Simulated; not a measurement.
**Energy ranking of LiSi2N2 structures**

The calculation used DFT PBE, scalar-relativistic, plane waves, PAW. All cells share a 420 eV cutoff and Γ-centred k meshes spaced at most about 0.3 Å⁻¹ (about 0.25 or finer for metals, 2π included). No spin polarisation.

The zero of energy is the elements' standard structures at the same level (N₂ as a molecule); no fitted shifts are applied.

Temperature and zero-point effects are left out. Larger cells and other orderings weren't all tried, so the list isn't exhaustive. No dispersion correction is applied, so the spacing and binding between layers, chains or molecules are poorly described (P-3m1), and this can change margins and order among such cells. Kohn–Sham gaps at this level usually fall short of measured ones. In Immm, P-3m1, I4/mmm at 10.0 Å³/atom, Cmmm, I4/mmm at 11.7 Å³/atom and others an odd number of electrons in the primitive cell allows no gap without spin; a larger cell or a magnetic state could open one.

Invented guesses were relaxed alike, and ends that match in structure were merged. ΔE counts from the first row. Coordination counts N atoms around Li and Si (those within 1.25 times the shortest such distance or 1.15 times the sum of covalent radii, 1.27 where that leaves under three; a plus sign parts nearer from farther groups; the shortest distance is added where it exceeds 1.18 times the sum of covalent radii; a slash parts the counts of unlike sites). The ends were matched against large subsets of the Crystallography Open Database and the Materials Project, so a missing match doesn't prove that a structure is unreported.

| # | reached from | type and space group | atoms | Å³/atom | coordination | ΔE (meV/atom) | gap on mesh (eV) | in databases |
| --- | --- | --- | --- | --- | --- | --- | --- | --- |
| 1 | a relaxed cell, shaken at random and relaxed again | Pm (No. 6) | 10 | 12.2 | Li 5+1 from 3.3 Å/6 from 3.2 Å, Si 3/4 | 0 | 0.19 | no match |
| 2 | a relaxed cell, shaken at random and relaxed again | Immm (No. 71) | 5 | 8.9 | Li 4, Si 4 | 152 | 0.00 | no match |
| 3 | Y2H2C type (P-3m1) | P-3m1 (No. 164) | 5 | 13.7 | Li 6 from 3.4 Å, Si 3 | 241 | 0.00 | no match |
| 4 | SrSi2Au2 type (I4/mmm) | I4/mmm (No. 139) | 5 | 10.0 | Li 8 from 2.6 Å, Si 4 | 368 | 0.00 | no match |
| 5 | La2InCu2 type (P4/mbm) | P4/mbm (No. 127) | 10 | 14.1 | Li 8 from 2.9 Å, Si 2 | 472 | 0.00 | no match |
| 6 | random cell | Cmmm (No. 65) | 5 | 10.1 | Li 8 from 2.6 Å, Si 4 | 508 | 0.00 | no match |
| 7 | BaMg2Ge2 type (I4/mmm) | I4/mmm (No. 139) | 5 | 11.7 | Li 2, Si 4 | 676 | 0.00 | no match |
| 8 | random cell | Pmmm (No. 47) | 5 | 16.0 | Li 2, Si 2 | 1038 | 0.00 | no match |
| 9 | random cell | P4/mmm (No. 123) | 5 | 15.4 | Li 4, Si 4 from 2.7 Å | 2585 | 0.00 | no match |

The lowest: Space group Pm (No. 6), monoclinic, a = 4.933 Å, b = 2.887 Å, c = 8.536 Å, β = 91.4°. Li on its first site is surrounded by 2 Li at 2.66 Å, 4 Si at 2.67–2.73 Å, 2 Li at 2.89 Å and 2 Li at 3.07 Å; Li on its second site has 2 Li at 2.66 Å, 5 Si at 2.72–2.92 Å, 2 Li at 2.89 Å, 2 Li at 3.07 Å and 5 N at 3.30–3.40 Å; Si on its first site is surrounded by 1 N at 1.77 Å, 2 N at 1.88 Å, 1 Li at 2.73 Å, 6 Si at 2.85–2.89 Å and 2 Li at 2.92 Å; around Si on its second site lie 3 N at 1.79–1.89 Å and 3 Li at 2.67–2.72 Å; N on its first site is surrounded by 3 Si at 1.73–1.82 Å, 9 N at 2.83–3.04 Å, 1 Si at 3.22 Å, 3 Si at 3.38–3.41 Å and 2 Li at 3.40 Å; 5 more sites not described. Its energy over the elements is −0.513 eV/atom. Whether it is stable depends on the other phases of the system, which aren't compared here. An observed structure of this formula, if there is one, may be missing.

```cif
data_structure
_symmetry_space_group_name_H-M 'P 1'
_symmetry_Int_Tables_number 1
_cell_length_a 4.9330
_cell_length_b 2.8868
_cell_length_c 8.5364
_cell_angle_alpha 90.000
_cell_angle_beta 91.408
_cell_angle_gamma 90.000
_cell_volume 121.53
loop_
_atom_site_label
_atom_site_type_symbol
_atom_site_fract_x
_atom_site_fract_y
_atom_site_fract_z
_atom_site_occupancy
Li1 Li 0.46713 0.50000 0.02631 1
Li2 Li 0.01530 0.00000 0.00520 1
Si1 Si 0.82060 0.50000 0.27810 1
Si2 Si 0.32178 0.00000 0.27415 1
Si3 Si 0.67537 0.00000 0.59949 1
Si4 Si 0.18235 0.50000 0.74839 1
N1 N 0.84548 0.50000 0.65562 1
N2 N 0.35442 0.00000 0.67652 1
N3 N 0.65932 0.00000 0.38292 1
N4 N 0.15824 0.50000 0.35330 1
```

The second: Space group Immm (No. 71), orthorhombic, a = 2.907 Å, b = 3.918 Å, c = 7.812 Å. Li has 4 N at 2.09 Å; around Si lie 4 N at 1.90–1.99 Å and 1 Si at 2.35 Å; N is surrounded by 4 Si at 1.90–1.99 Å and 2 Li at 2.09 Å. The shortest distance is 1.73 Å (Si–N) in the first and 1.90 Å (Si–N) in the second. The second holds Si–Si pairs (shortest 2.35 Å); in the first the shortest Si–Si distance is 2.85 Å, near bonding range too. Shaken at random and relaxed again, row 3 falls into row 1, 241 meV/atom lower, so it is a saddle point or a shallow minimum. Shaken at random and relaxed again, row 4 falls into row 2, 215 meV/atom lower, so it is a saddle point or a shallow minimum. Cells without such a test can be saddle points.

```cif
data_structure
_symmetry_space_group_name_H-M 'Immm'
_symmetry_Int_Tables_number 71
_cell_length_a 2.9074
_cell_length_b 3.9179
_cell_length_c 7.8118
_cell_angle_alpha 90.000
_cell_angle_beta 90.000
_cell_angle_gamma 90.000
_cell_volume 88.98
loop_
_atom_site_label
_atom_site_type_symbol
_atom_site_symmetry_multiplicity
_atom_site_Wyckoff_symbol
_atom_site_fract_x
_atom_site_fract_y
_atom_site_fract_z
_atom_site_occupancy
Li1 Li 2 c 0.50000 0.50000 0.00000 1
Si1 Si 4 i 0.00000 0.00000 0.84989 1
N1 N 4 j 0.50000 0.00000 0.69230 1
```

Some candidate types were left out of the draw beforehand, so a known form may be missing.
